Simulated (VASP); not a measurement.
SrHg, 2 atoms in the cell. Symmetry: Fm-3m, No. 225, cubic system. Conventional cell: a = 6.234 Å, b = 6.234 Å, c = 6.234 Å, α = 90.00°, β = 90.00°, γ = 90.00°. Sr (site symmetry m-3m) is surrounded by 6 Hg at 3.12 Å. Hg (site symmetry m-3m) has 6 Sr at 3.12 Å as nearest neighbours. The cell was built by a generator and needn't be a form met in nature.

```yaml
Program: VASP 6.6.1
Task: single point
Functional: PBE
Potentials_or_basis: VASP PAW PBE potentials, release 64 (Sr_sv, Hg)
Cutoff: 520 eV
k_mesh: 9 × 9 × 9
Occupations: fermi-dirac, width 0.1 eV
Spin: no spin polarisation
Dipole_correction: no
Further_INCAR_settings: ALGO = Normal; EDIFF = 1e-06; NBANDS = 18
```

Potentials or basis: VASP PAW PBE potentials, release 64 (Sr_sv, Hg).

Command:

```console
$ cat potpaw_PBE.64/Sr_sv/POTCAR potpaw_PBE.64/Hg/POTCAR > POTCAR
$ mpirun -np 1 vasp_std > vasp.out
```

Hardware: 1 thread of AMD EPYC 7R43 64-Core Processor (Zen 3), with other jobs on the host.

How long does it take, and how much memory?

It took 60 s on 1 thread of AMD EPYC 7R43 64-Core Processor (Zen 3) (shared host), peak memory 0.18 GiB. Counts: scf iterations 13, k points 35.
